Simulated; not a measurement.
Calculated electrostatic potentials at the Ti nuclei for Ti₅Si₃ at a changed volume

Cell: a structure deposited in the COD, relaxed with PBE at fixed cell and then changed (volume scaled by 1.02, ions relaxed).

Space group P6_3/mcm (No. 193); a = 7.5144, c = 5.1962 Å, γ = 120.00°.

| site | Wyckoff | site symmetry | x | y | z |
| --- | --- | --- | --- | --- | --- |
| Ti1 | 4d | 3.2 | 0.3333 | 0.6667 | 0.0000 |
| Ti5 | 6g | m2m | 0.2518 | 0.0000 | 0.2500 |
| Si | 6g | m2m | 0.6087 | 0.0000 | 0.2500 |

One atom of each set is listed.

The numbers come from a DFT calculation (PBE, plane waves and PAW, scalar-relativistic, 420 eV cutoff, Γ-centred 6×6×7 k-points, Fermi–Dirac smearing 0.05 eV).

The potential at a nucleus is that of all electrons and the other nuclei. A higher potential binds the core electrons more strongly, so differences between sites of one element are the initial-state part of core-level shifts.

Problem. Rank the Ti sites by the potential at the nucleus, lowest first, and give each against the lowest.
A. Ti5: 5 Si at 2.58–2.80 Å, 10 Ti at 3.14–3.28 Å
B. Ti1: 8 Ti at 2.60–3.14 Å, 6 Si at 2.66 Å

Solution. B (0.00 V), A (0.74 V).

The run behind this (16 atoms in its input) needed 12 s (wall time) on 4 threads of AMD EPYC 9R45 (Zen 5), with a peak memory of 1.3 GiB. Command: `dft run input.yaml --threads 4 --pin off --max-ram 8192MiB --backend cpu --events-out ev --progress --plain --runs-dir out`. The host was shared, so the time is rough. The program was a development build.
